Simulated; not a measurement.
## Ge in place of Si: HfSi3 and HfGe3

The calculation used an electronic-structure code, DFT PBE, scalar-relativistic, plane waves, PAW. Settings: cutoff 420 eV, Γ-centred meshes spaced at most about 0.3 Å⁻¹, and about 0.25 Å⁻¹ or finer for metals (2π included), Gaussian smearing. No spin polarisation.

Energies over the elements count from the elements' standard structures at the same level, with no fitted energy shifts.

HfSi3 in the Cu3Au (L1_2) type (Pm-3m (No. 221); invented) has a = 3.974 Å, 15.69 Å³/atom, shortest distance 2.81 Å (Hf–Si and Si–Si), formation energy -0.05 eV/atom, no gap on its mesh:

```
Hf Si
1.0
     3.97405    0.00000    0.00000
     0.00000    3.97405    0.00000
     0.00000    0.00000    3.97405
Hf Si
1 3
Direct
  0.00000 0.00000 0.00000
  0.00000 0.50000 0.50000
  0.50000 0.00000 0.50000
  0.50000 0.50000 0.00000
```

Question: The element Ge takes the place of Si, and the cell is relaxed in the same type. What changes?

Answer: HfGe3 (invented) has a = 4.192 Å, 18.42 Å³/atom, shortest distance 2.96 Å (Hf–Ge and Ge–Ge), formation energy -0.05 eV/atom, no gap on its mesh. The volume per atom changes by +17.4 % and the formation energy by +0.00 eV/atom (from unrounded values). The covalent radius goes from 1.11 Å (Si) to 1.20 Å (Ge), a change of +0.09 Å, and the nearest contact of that site goes from 2.81 Å (Si–Hf) to 2.96 Å (Ge–Hf); the electronegativity goes from 1.90 to 2.01. The lowest form of HfSi3 computed here is another, TiAl3 (D0_22) type, I4/mmm (invented), 67 meV/atom lower. The lowest form of HfGe3 computed here is another, Pmmn (invented), 104 meV/atom lower.

```cif
data_structure
_symmetry_space_group_name_H-M 'Pm-3m'
_symmetry_Int_Tables_number 221
_cell_length_a 4.1921
_cell_length_b 4.1921
_cell_length_c 4.1921
_cell_angle_alpha 90.000
_cell_angle_beta 90.000
_cell_angle_gamma 90.000
_cell_volume 73.67
loop_
_atom_site_label
_atom_site_type_symbol
_atom_site_symmetry_multiplicity
_atom_site_Wyckoff_symbol
_atom_site_fract_x
_atom_site_fract_y
_atom_site_fract_z
_atom_site_occupancy
Hf1 Hf 1 a 0.00000 0.00000 0.00000 1
Ge1 Ge 3 c 0.00000 0.50000 0.50000 1
```

These runs have no spin–orbit coupling, which can matter for Hf. A cell with a lower form of its own composition isn't stable at this level. Some types were kept out of the candidates beforehand, so the set may lack a known form.
